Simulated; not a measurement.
A relaxation computed with an electronic-structure code, from input to last step.

```yaml
crystal:
  lattice:
    - [5.9853628761, 0.0, 0.0]
    - [0.0, 3.8967659573, 2.9382614909]
    - [0.0, -3.8967659573, 2.9382614909]
  atoms:
    - { symbol: Ti, position: [0.0, 0.25, 0.25] }
    - { symbol: Ti, position: [0.0, 0.75, 0.75] }
    - { symbol: Ti, position: [0.0800771748, 0.5833333333, 0.0833333333] }
    - { symbol: Ti, position: [0.9199228252, 0.0833333333, 0.5833333333] }
    - { symbol: Sb, position: [0.75, 0.5, 0.0] }
    - { symbol: Sb, position: [0.25, 0.0, 0.5] }
basis:
  ecutwfc: 420
kpoints:
  mp_grid: { grid: [4, 4, 4] }
hamiltonian:
  xc: pbe
scf:
  occupations: { method: gaussian, width: 0.1 }
  lower_state_search: "off"
output:
  forces: true
  stress: true
  eigenvalues: true
relax:
  adjacent_minimum: "off"
  f_tol: 0.04
  max_steps: 70
  cell: { stress_tol: 0.4 }
```

```bash
dft run input.yaml --threads 1 --pin off --max-ram 2560MiB --backend cpu --events-out ev --progress --plain --runs-dir out
```

All numbers below come from an electronic-structure code, DFT PBE, scalar-relativistic, plane waves, PAW.

Of 26 frames 10 are shown, positions in Å and forces in eV/Å; the SCF threshold varies from step to step. Steps run on the plane waves of an earlier cell, with a Pulay correction in the pressure. The basis is chosen afresh for the last frame, the zero of the energies, and at times for earlier ones too; energy and pressure step there, also at an unchanged geometry. Here that happened at step 20 (-10 meV/atom, 0.8 GPa); the frames before carry an error of that size. The mark taken_back stands on steps that the optimiser undid.

```xyz
6
Lattice="5.9854 0.0000 0.0000 0.0000 3.8968 2.9383 0.0000 -3.8968 2.9383" Properties=species:S:1:pos:R:3:forces:R:3 pbc="T T T" step=1 free_energy_over_end_meV_per_atom=2770.69 pressure_GPa=43.13
Ti    0.0000    0.0000    1.4691    0.0000    0.0000   -1.0239
Ti    0.0000    0.0000    4.4074    0.0000    0.0000   -1.0239
Ti    0.4793    1.9484    1.9588   15.8393    0.0000    3.1744
Ti    5.5061   -1.9484    1.9588  -15.8393    0.0000    3.1744
Sb    4.4890    1.9484    1.4691  -18.5690    0.0000   -2.1503
Sb    1.4963   -1.9484    1.4691   18.5690    0.0000   -2.1503
6
Lattice="5.9703 0.0000 0.0000 0.0000 4.2772 2.6894 0.0000 -4.2772 2.6894" Properties=species:S:1:pos:R:3:forces:R:3 pbc="T T T" step=4 free_energy_over_end_meV_per_atom=792.33 pressure_GPa=3.17
Ti    0.0000    0.0000    1.1897    0.0000    0.0000   -0.6320
Ti    0.0000    0.0000    3.8791    0.0000    0.0000   -0.6320
Ti    0.9172    2.1386    1.6496    0.8592    0.0000    0.4812
Ti    5.0531   -2.1386    1.6496   -0.8592    0.0000    0.4812
Sb    4.1417    2.1386    1.6429   -0.6933    0.0000    0.1508
Sb    1.8287   -2.1386    1.6429    0.6933    0.0000    0.1508
6
Lattice="5.7244 0.0000 0.0000 0.0000 4.3777 2.7979 0.0000 -4.3777 2.7979" Properties=species:S:1:pos:R:3:forces:R:3 pbc="T T T" step=7 free_energy_over_end_meV_per_atom=498.59 pressure_GPa=-1.77
Ti    0.0000    0.0000    0.6734    0.0000    0.0000   -0.2188
Ti    0.0000    0.0000    3.4713    0.0000    0.0000   -0.2188
Ti    1.1808    2.1888    1.9960    0.5124    0.0000    0.1210
Ti    4.5437   -2.1888    1.9960   -0.5124    0.0000    0.1210
Sb    4.1379    2.1888    1.9939    0.0685    0.0000    0.0978
Sb    1.5865   -2.1888    1.9939   -0.0685    0.0000    0.0978
6
Lattice="5.7547 0.0000 0.0000 0.0000 4.0675 2.8598 0.0000 -4.0675 2.8598" Properties=species:S:1:pos:R:3:forces:R:3 pbc="T T T" step=9 free_energy_over_end_meV_per_atom=420.14 pressure_GPa=0.58
Ti    0.0000    0.0000    0.6263    0.0000    0.0000    0.0801
Ti    0.0000    0.0000    3.4862    0.0000    0.0000    0.0801
Ti    1.5395    2.0338    2.0688    0.1946    0.0000   -0.0097
Ti    4.2153   -2.0338    2.0688   -0.1946    0.0000   -0.0097
Sb    4.3894    2.0338    2.0713   -0.2918    0.0000   -0.0704
Sb    1.3654   -2.0338    2.0713    0.2918    0.0000   -0.0704
6
Lattice="6.1263 0.0000 0.0000 0.0000 3.6656 2.9113 0.0000 -3.6656 2.9113" Properties=species:S:1:pos:R:3:forces:R:3 pbc="T T T" step=12 free_energy_over_end_meV_per_atom=368.86 pressure_GPa=-0.81
Ti    0.0000    0.0000    0.6341    0.0000    0.0000    0.1353
Ti    0.0000    0.0000    3.5454    0.0000    0.0000    0.1353
Ti    1.6847    1.8328    2.1049    0.1800    0.0000    0.0027
Ti    4.4416   -1.8328    2.1049   -0.1800    0.0000    0.0027
Sb    4.5233    1.8328    2.1132   -0.1286    0.0000   -0.1380
Sb    1.6030   -1.8328    2.1132    0.1286    0.0000   -0.1380
6
Lattice="6.6510 0.0000 0.0000 0.0000 3.0907 2.9141 0.0000 -3.0907 2.9141" Properties=species:S:1:pos:R:3:forces:R:3 pbc="T T T" step=15 free_energy_over_end_meV_per_atom=119.91 pressure_GPa=-0.29
Ti    0.0000    0.0000    0.6447    0.0000    0.0000    0.0281
Ti    0.0000    0.0000    3.5588    0.0000    0.0000    0.0281
Ti    1.9923    1.5454    2.1040    0.1719    0.0000    0.0150
Ti    4.6588   -1.5454    2.1040   -0.1719    0.0000    0.0150
Sb    4.7529    1.5454    2.1082    0.0402    0.0000   -0.0432
Sb    1.8982   -1.5454    2.1082   -0.0402    0.0000   -0.0432
6
Lattice="7.1599 0.0000 0.0000 0.0000 2.7956 2.8096 0.0000 -2.7956 2.8096" Properties=species:S:1:pos:R:3:forces:R:3 pbc="T T T" step=18 free_energy_over_end_meV_per_atom=30.77 pressure_GPa=1.81 taken_back
Ti    0.0000    0.0000    0.6275    0.0000    0.0000   -0.0190
Ti    0.0000    0.0000    3.4371    0.0000    0.0000   -0.0190
Ti    2.4427    1.3978    2.0267   -0.1201    0.0000    0.0164
Ti    4.7172   -1.3978    2.0267    0.1201    0.0000    0.0164
Sb    5.1587    1.3978    2.0285   -0.0332    0.0000    0.0026
Sb    2.0013   -1.3978    2.0285    0.0332    0.0000    0.0026
6
Lattice="7.1817 0.0000 0.0000 0.0000 2.8217 2.8193 0.0000 -2.8217 2.8193" Properties=species:S:1:pos:R:3:forces:R:3 pbc="T T T" step=20 free_energy_over_end_meV_per_atom=19.09 pressure_GPa=0.85
Ti    0.0000    0.0000    0.6269    0.0000    0.0000   -0.0029
Ti    0.0000    0.0000    3.4462    0.0000    0.0000   -0.0029
Ti    2.4006    1.4108    2.0360    0.0307    0.0000   -0.0006
Ti    4.7811   -1.4108    2.0360   -0.0307    0.0000   -0.0006
Sb    5.1535    1.4108    2.0358    0.0077    0.0000    0.0035
Sb    2.0281   -1.4108    2.0358   -0.0077    0.0000    0.0035
6
Lattice="7.7494 0.0000 0.0000 0.0000 2.6969 2.6663 0.0000 -2.6969 2.6663" Properties=species:S:1:pos:R:3:forces:R:3 pbc="T T T" step=23 free_energy_over_end_meV_per_atom=17.38 pressure_GPa=2.42 taken_back
Ti    0.0000    0.0000    0.5944    0.0000    0.0000   -0.0096
Ti    0.0000    0.0000    3.2607    0.0000    0.0000   -0.0096
Ti    2.9376    1.3484    1.9237   -0.6047    0.0000    0.0147
Ti    4.8118   -1.3484    1.9237    0.6047    0.0000    0.0147
Sb    5.7012    1.3484    1.9256   -0.3954    0.0000   -0.0052
Sb    2.0483   -1.3484    1.9256    0.3954    0.0000   -0.0052
6
Lattice="7.6507 0.0000 0.0000 0.0000 2.7252 2.7249 0.0000 -2.7252 2.7249" Properties=species:S:1:pos:R:3:forces:R:3 pbc="T T T" step=26 free_energy_over_end_meV_per_atom=0.00 pressure_GPa=0.07
Ti    0.0000    0.0000    0.6054    0.0000    0.0000    0.0009
Ti    0.0000    0.0000    3.3303    0.0000    0.0000    0.0009
Ti    2.7897    1.3626    1.9681   -0.0144    0.0000   -0.0001
Ti    4.8610   -1.3626    1.9681    0.0144    0.0000   -0.0001
Sb    5.5804    1.3626    1.9681   -0.0068    0.0000   -0.0008
Sb    2.0703   -1.3626    1.9681    0.0068    0.0000   -0.0008
```

The start is a random arrangement. At the end the space group is P4/nmm (tolerance 0.05 Å).

It took 5.9 min on 1 thread of Arm Neoverse V2 (shared host), peak memory 0.42 GiB.

The k mesh is coarse.